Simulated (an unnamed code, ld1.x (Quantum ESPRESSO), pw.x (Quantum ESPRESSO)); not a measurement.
## From atom to crystal: TM potential for rubidium

```json
{
 "Element": "rubidium",
 "Generator": "ld1.x (Quantum ESPRESSO) 7.5",
 "Type": "norm-conserving Troullier–Martins (Kleinman–Bylander form)",
 "Functional": "PBE",
 "Relativity": "scalar-relativistic",
 "Frozen core": "[Kr]",
 "Valence charge": "1",
 "Reference configuration": "5s1 5p0",
 "Partial waves": "5s (bound): rc 4.20 bohr; 5p (bound, empty): rc 4.20 bohr; 4d channel at 0.1 Ry: rc 4.30 bohr",
 "Local potential": "all-electron potential smoothed inside 3.55 bohr (lloc = -1)",
 "Core correction": "none"
}
```

Atomic tests: cutoffs needed: 6 Ry and 6 Ry (the cutoffs (Ry, on a coarse ladder) from which the occupation-weighted sum of valence levels, in a spherical-Bessel basis at the reference potential, stays within 10 and 1 mRy of its value at 400 Ry); ghost test: no extra level below or beside the all-electron valence levels (s, p, d, f tested) (spherical-Bessel basis up to 400 Ry, 20 bohr box); largest excitation error: +79 meV (all-electron minus pseudo) for 5s0 5p1, out of 2 test configurations.

Crystal test: diamond Rb in pw.x 7.5, no spin, 8³ k-points, Fermi–Dirac smearing 0.01 Ry, cutoffs 35/140 Ry. The reference is all-electron LAPW (unnamed code) with the same functional, mesh and smearing; V0 and B0 come from Birch–Murnaghan fits to the pressures at five volumes. Errors are pseudo minus all-electron; Δ is the rms difference of the E(V) curves that follow from these fits, minima aligned, over ±6 % about the mean V0. Mesh and smearing are coarse, so the numbers serve the comparison and aren't converged zero-temperature values; the lattice is a test structure that the element need not adopt.

```tsv
V (Å³/atom)	P all-electron (GPa)	P pseudo (GPa)
134.625	0.05	0.06
138.168	0.02	0.03
141.711	-0.00	0.01
145.254	-0.02	-0.01
148.797	-0.04	-0.03
```

All-electron: a0 = 10.418 Å (V0 = 141.33 Å³/atom), B0 = 0.9 GPa.

Pseudopotential: mean pressure error (GPa): +0.01; a0 (Å): 10.463; a0 error (%): +0.43; B0 error (%): -8.4; Δ (meV/atom): 0.4. The logarithmic derivative shows an extra or strongly shifted pseudo pole above the reference energy (s near 0.72 Ry, p near 1.72 Ry).

Task: At the middle volume, how do free energy and pressure move when the wave cutoff is lowered (ecutrho kept at four times it)?

Result:

```tsv
cutoff (Ry)	shift of F (meV/atom)	shift of P (GPa)
16	+0.0	+0.00
21	+0.0	+0.00
28	+0.0	+0.00
```

The run at the middle volume (29 k-points, 6 iterations) took about 17 s on one core of a shared host (Intel(R) Xeon(R) 6975P-C, 192 threads, 378 GiB, load 86).
